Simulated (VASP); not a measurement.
# SiMo3 (P4/mmm) in VASP: relaxation of cell and atoms with PBE

Aim: the relaxation of cell and atoms of SiMo3 with PBE.

Everything below comes from runs of VASP 6.6.1. Logs are shortened: lines on timing, memory, paths and dates and some standing lists are left out, and cuts for length are marked.

## (1) The crystal as given

The structure is tetragonal, space group P4/mmm (No. 123). The conventional cell has a = 4.261 Å, b = 4.261 Å, c = 4.001 Å, α = 90.00°, β = 90.00°, γ = 90.00°. Si (site symmetry 4/mmm) is surrounded by 12 Mo at 2.92 to 3.01 Å. Mo (site symmetry mmm) is surrounded by 4 Si at 2.92 Å and 8 Mo at 2.92 to 3.01 Å. Mo (site symmetry 4/mmm) is surrounded by 8 Mo at 2.92 Å and 4 Si at 3.01 Å.

The cell was built by a generator and needn't be a form met in nature.

## (2) Relaxation of cell and atoms, PBE

Input file INCAR:

```
ALGO = Fast ; EDIFF = 1E-4
EDIFFG = -0.08 ; ENCUT = 520
GGA = PE ; IBRION = 2
ISIF = 3 ; ISMEAR = 0
LASPH = True ; LCHARG = False
LREAL = False ; LWAVE = False
NELM = 60 ; NSW = 24
PREC = Normal ; SIGMA = 0.15
```

Input file KPOINTS:

```
k-points
0
Gamma
  5 5 5
```

Input file POSCAR:

```
SiMo3
1.0
    4.2612308800      0.0000000000      0.0000000000
    0.0000000000      4.2612308800      0.0000000000
    0.0000000000      0.0000000000      4.0013082700
Si Mo
1 3
Direct
    0.5000000000      0.5000000000      0.5000000000
    0.0000000000      0.5000000000      0.0000000000
    0.5000000000      0.0000000000      0.0000000000
    0.0000000000      0.0000000000      0.5000000000
```

Potentials or basis: VASP PAW PBE potentials, release 64 (Si, Mo_sv).

Run with:

```bash
$ cat potpaw_PBE.64/Si/POTCAR potpaw_PBE.64/Mo_sv/POTCAR > POTCAR
$ mpirun -np 1 vasp_std > vasp.out
```

OUTCAR:

```text
EDIFF = 1E-4
   EDIFFG = -0.08
   ENCUT = 520
   GGA = PE
   IBRION = 2
   ISIF = 3
   ISMEAR = 0
   LASPH = True
   LREAL = False
   NELM = 60
   NSW = 24
   PREC = Normal

 ion  position               nearest neighbor table
   1  0.500  0.500  0.500-   2 2.92   3 2.92   2 2.92   3 2.92   3 2.92   3 2.92   2 2.92   2 2.92
                             4 3.01   4 3.01   4 3.01   4 3.01
   2  0.000  0.500  0.000-   1 2.92   4 2.92   1 2.92   4 2.92   4 2.92   4 2.92   1 2.92   1 2.92
                             3 3.01   3 3.01   3 3.01   3 3.01
   3  0.500  0.000  0.000-   1 2.92   4 2.92   1 2.92   4 2.92   1 2.92   1 2.92   4 2.92   4 2.92
                             2 3.01   2 3.01   2 3.01   2 3.01
   4  0.000  0.000  0.500-   2 2.92   3 2.92   2 2.92   3 2.92   2 2.92   2 2.92   3 2.92   3 2.92
                             1 3.01   1 3.01   1 3.01   1 3.01

  LATTYP: Found a simple tetragonal cell.
 ALAT       =     4.2612308800
 C/A-ratio  =     0.9390029272

  Lattice vectors:

 A1 = (   4.2612308800,   0.0000000000,   0.0000000000)
 A2 = (   0.0000000000,   4.2612308800,   0.0000000000)
 A3 = (   0.0000000000,   0.0000000000,   4.0013082700)

Analysis of symmetry for initial positions (statically):
=====================================================================
 Subroutine PRICEL returns:
 Original cell was already a primitive cell.

 Routine SETGRP: Setting up the symmetry group for a
 simple tetragonal supercell.

 Subroutine GETGRP returns: Found 16 space group operations
 (whereof 16 operations were pure point group operations)
 out of a pool of 16 trial point group operations.

The static configuration has the point symmetry D_4h.

Analysis of symmetry for dynamics (positions and initial velocities):
=====================================================================
 Subroutine PRICEL returns:
 Original cell was already a primitive cell.

 Routine SETGRP: Setting up the symmetry group for a
 simple tetragonal supercell.

 Subroutine GETGRP returns: Found 16 space group operations
 (whereof 16 operations were pure point group operations)
 out of a pool of 16 trial point group operations.

The dynamic configuration has the point symmetry D_4h.

 Subroutine INISYM returns: Found 16 space group operations
 (whereof 16 operations are pure point group operations),
 and found     1 'primitive' translations

----------------------------------------------------------------------------------------

                                     Primitive cell

  volume of cell :      72.6561

  direct lattice vectors                    reciprocal lattice vectors
     4.261230880  0.000000000  0.000000000     0.234673978  0.000000000  0.000000000
     0.000000000  4.261230880  0.000000000     0.000000000  0.234673978  0.000000000
     0.000000000  0.000000000  4.001308270     0.000000000  0.000000000  0.249918260

  length of vectors
     4.261230880  4.261230880  4.001308270     0.234673978  0.234673978  0.249918260

  position of ions in fractional coordinates (direct lattice)
     0.500000000  0.500000000  0.500000000
     0.000000000  0.500000000  0.000000000
     0.500000000  0.000000000  0.000000000
     0.000000000  0.000000000  0.500000000

  ion indices of the primitive-cell ions
   primitive index   ion index
                 1           1
                 2           2
                 3           3
                 4           4

----------------------------------------------------------------------------------------

 KPOINTS: k-points

Automatic generation of k-mesh.
 Grid dimensions read from file:
 generate k-points for:    5    5    5

 Generating k-lattice:

  Cartesian coordinates                     Fractional coordinates (reciprocal lattice)
     0.046934796  0.000000000  0.000000000     0.200000000  0.000000000  0.000000000
     0.000000000  0.046934796  0.000000000     0.000000000  0.200000000  0.000000000
     0.000000000  0.000000000  0.049983652     0.000000000  0.000000000  0.200000000

  Length of vectors
     0.046934796  0.046934796  0.049983652

  Shift w.r.t. Gamma in fractional coordinates (k-lattice)
     0.000000000  0.000000000  0.000000000

 Subroutine IBZKPT returns following result:
 ===========================================

 Found     18 irreducible k-points:

 Following reciprocal coordinates:
            Coordinates               Weight
  0.000000  0.000000  0.000000      1.000000
  0.200000  0.000000  0.000000      4.000000
  0.400000  0.000000  0.000000      4.000000
  0.200000  0.200000  0.000000      4.000000
  0.400000  0.200000  0.000000      8.000000
  0.400000  0.400000  0.000000      4.000000
[... 10 lines left out ...]
  0.400000  0.200000  0.400000     16.000000
  0.400000  0.400000  0.400000      8.000000
   k-points           NKPTS =     18   k-points in BZ     NKDIM =     18   number of bands    NBANDS=     27
   number of dos      NEDOS =    301   number of ions     NIONS =      4
   total plane-waves  NPLWV =  13824
   dimension x,y,z NGX =    24 NGY =   24 NGZ =   24
   dimension x,y,z NGXF=    48 NGYF=   48 NGZF=   48
   ions per type =               1   3
   NGX,Y,Z   is equivalent  to a cutoff of   9.36,  9.36,  9.97 a.u.
   NGXF,Y,Z  is equivalent  to a cutoff of  18.73, 18.73, 19.94 a.u.
 SYSTEM =  unknown system
   PREC   = normal    normal or accurate (medium, high low for compatibility)
   ISTART =      0    job   : 0-new  1-cont  2-samecut
   ICHARG =      2    charge: 1-file 2-atom 10-const
   ISPIN  =      1    spin polarized calculation?
   LNONCOLLINEAR =      F non collinear calculations
   LSORBIT =      F    spin-orbit coupling
   LASPH  =      T    aspherical Exc in radial PAW
   ENCUT  =  520.0 eV  38.22 Ry    6.18 a.u.   7.92  7.92  7.44*2*pi/ulx,y,z
   NELM   =     60;   NELMIN=  2; NELMDL= -5     # of ELM steps
   EDIFF  = 0.1E-03   stopping-criterion for ELM
   LREAL  =      F    real-space projection
   EDIFFG = -.8E-01   stopping-criterion for IOM
   NSW    =     24    number of steps for IOM
   IBRION =      2    ionic relax: 0-MD 1-quasi-New 2-CG
   NFREE  =      1    steps in history (QN), initial steepest desc. (CG)
   ISIF   =      3    stress and relaxation
   ISYM   =      2    0-nonsym 1-usesym 2-fastsym
   POTIM  = 0.5000    time-step for ionic-motion
   TEBEG  =    0.0;   TEEND  =   0.0 temperature during run
   PSTRESS=    0.0 pullay stress
   NELECT =      46.0000    total number of electrons
   NUPDOWN=      -1.0000    fix difference up-down
   EMIN   =  10.00;   EMAX   =-10.00  energy-range for DOS
   EFERMI =   0.00;   METHOD = LEGACY
   ISMEAR =     0;   SIGMA  =   0.15  broadening in eV -4-tet -1-fermi 0-gaus
   EFERMI_NEDOS =   21; number of points for ismear=-14 and -15
   IALGO  =     68    algorithm
   IMIX   =      4    mixing-type and parameters
     AMIX     =   0.40;   BMIX     =  1.00
     AMIX_MAG =   1.60;   BMIX_MAG =  1.00
  volume/ion in A,a.u.               =      18.16       122.58
  Fermi-wavevector in a.u.,A,eV,Ry     =   1.405735  2.656454 26.886341  1.976090
  Thomas-Fermi vector in A             =   2.528166
   LORBIT       =      0    0 simple, 1 ext, 2 COOP (PROOUT), +10 PAW based schemes
   GGA     = PE    functional components
   LHFCALC =     F    Hartree Fock is set to
   AEXX    =    0.0000 exact exchange contribution
   IVDW    =     0    specifies the selected vdW correction
   LEPSILON=     F    determine dielectric tensor
   LRPA    =     F    only Hartree local field effects (RPA)
 conjugate gradient relaxation of ions
 non-spin polarized calculation
 RMM-DIIS sequential band-by-band and
 Gauss-broadening in eV      SIGMA  =   0.15
  energy-cutoff  :      520.00
  volume of cell :       72.66
 maximum number of plane-waves:      1998
   NGX = 15   NGY = 15   NGZ = 15

--------------------------------------- Ionic step        1  -------------------------------------------

 number of electron      46.0000029 magnetization

 Free energy of the ion-electron system (eV)
  ---------------------------------------------------
  ext. energy  EPLUGINS =         0.00000000
  ---------------------------------------------------
  free energy    TOTEN  =       -36.80526545 eV

  energy without entropy =      -36.76244879  energy(sigma->0) =      -36.78385712

 E-fermi :   9.7517     XC(G=0): -11.9822

 val. band max:        9.7296966669   @ k =   0.4000   0.2000   0.2000
 cond. band min:       9.8053893416   @ k =   0.2000   0.2000   0.4000
 fundamental gap:      0.0756926747
 Fermi energy:         9.7516610157

 k-point     1 :       0.0000    0.0000    0.0000
  band No.  band energies     occupation
      1     -51.6184      2.00000
      2     -51.4633      2.00000
      3     -51.4388      2.00000
      4     -25.8716      2.00000
      5     -25.8692      2.00000
      6     -25.8692      2.00000
[... 636 lines left out ...]
  FREE ENERGIE OF THE ION-ELECTRON SYSTEM (eV)
  ---------------------------------------------------
  free  energy   TOTEN  =       -38.1665300810 eV

  energy  without entropy=      -38.1352513466  energy(sigma->0) =      -38.15089071

[... ionic steps 4 to 19 ...]

--------------------------------------- Ionic step       20  -------------------------------------------

 number of electron      46.0000029 magnetization

------------------------ aborting loop because EDIFF is reached ----------------------------------------

  FORCE on cell =-STRESS in cart. coord.  units (eV):
  Direction    XX          YY          ZZ          XY          YZ          ZX
  --------------------------------------------------------------------------------------
  -------------------------------------------------------------------------------------
  Total       -0.5261885     -0.5261885     -0.5152505      0.0000000      0.0000000     -0.0000000
  in kB      -14.0421267    -14.0421267    -13.7502304      0.0000000      0.0000000     -0.0000000
  external PRESSURE =     -13.9448279 kB  Pullay stress =       0.0000000 kB
[... 61 lines left out ...]
  energy  without entropy=      -38.3813279165  energy(sigma->0) =      -38.39917284

--------------------------------------- Ionic step       22  -------------------------------------------

 number of electron      46.0000030 magnetization

 Free energy of the ion-electron system (eV)
  ---------------------------------------------------
  ext. energy  EPLUGINS =         0.00000000
  ---------------------------------------------------
  free energy    TOTEN  =       -38.41633504 eV

  energy without entropy =      -38.38162879  energy(sigma->0) =      -38.39898191

 E-fermi :  12.3664     XC(G=0): -13.0134

 val. band max:       12.2784313524   @ k =   0.4000   0.4000   0.4000
 cond. band min:      12.3777300881   @ k =   0.2000   0.2000   0.2000
 fundamental gap:      0.0992987357
 Fermi energy:        12.3664337230

 k-point     1 :       0.0000    0.0000    0.0000
  band No.  band energies     occupation
      1     -48.9261      2.00000
      2     -48.3347      2.00000
      3     -48.3285      2.00000
      4     -23.4907      2.00000
      5     -23.4907      2.00000
      6     -23.0967      2.00000
[... 560 lines left out ...]
  FREE ENERGIE OF THE ION-ELECTRON SYSTEM (eV)
  ---------------------------------------------------
  free  energy   TOTEN  =       -38.4163350375 eV

  energy  without entropy=      -38.3816287897  energy(sigma->0) =      -38.39898191

 reached required accuracy - stopping structural energy minimisation
```

Run time: 95 s. Hardware: 1 thread of Intel Xeon 6975P-C (Granite Rapids), shared host; peak memory 0.16 GiB.

Results:

```yaml
Free_energy: -38.4163 eV
Relaxed_volume: 14.90 Å³/atom
Relaxed_cell: a = 4.310 Å, b = 4.310 Å, c = 3.209 Å, α = 90.00°, β = 90.00°, γ = 90.00°
Space_group_after_relaxing_to_0.05_Å: P4/mmm (No. 123)
Energy_gained_by_relaxing: 402.8 meV/atom
Ionic_steps: 22
Pressure_after_relaxing: -0.2 GPa
Band_gap_on_the_k_mesh: none (metal or under the smearing width)
```

Step by step:
```tsv
step	energy change (eV)	largest force (eV/Å)	pressure (GPa)	volume (Å³)
1	0.0000	0.0000	-29.49	72.66
2	5.0012	0.0000	158.85	42.86
3	-1.3613	0.0000	-4.86	61.31
4	-1.3785	0.0000	-1.62	60.44
5	-1.3806	0.0000	-0.43	60.02
6	-1.3798	0.0000	0.66	59.78
7	-1.3894	0.0000	1.14	59.75
8	-1.4256	0.0000	1.38	59.62
9	-1.5145	0.0000	2.66	59.19
10	-1.4986	0.0000	9.20	57.64
11	-1.5802	0.0000	4.42	58.69
12	-1.5814	0.0000	6.29	58.21
13	-1.5890	0.0000	5.57	58.38
14	-1.5934	0.0000	5.52	58.49
15	-1.6001	0.0000	3.49	58.84
16	-1.6004	0.0000	3.10	58.92
17	-1.6000	0.0000	3.20	59.03
18	-1.6029	0.0000	2.61	59.13
19	-1.6091	0.0000	1.18	59.43
20	-1.6107	0.0000	-1.39	60.04
21	-1.6118	0.0000	-1.08	59.81
22	-1.6111	0.0000	-0.22	59.61
```

Final structure:
```xyz
4
Lattice="4.3098 0.0000 0.0000 0.0000 4.3098 0.0000 0.0000 0.0000 3.2094" Properties=species:S:1:pos:R:3 pbc="T T T"
Si    2.1549    2.1549    1.6047
Mo    0.0000    2.1549    0.0000
Mo    2.1549    0.0000    0.0000
Mo    0.0000    0.0000    1.6047
```

Caveat: the volume moved by over 15 % at a fixed basis, so the end points are rough; the relaxation stopped at a loose force limit of 0.08 eV/Å, so its end isn't a converged minimum.
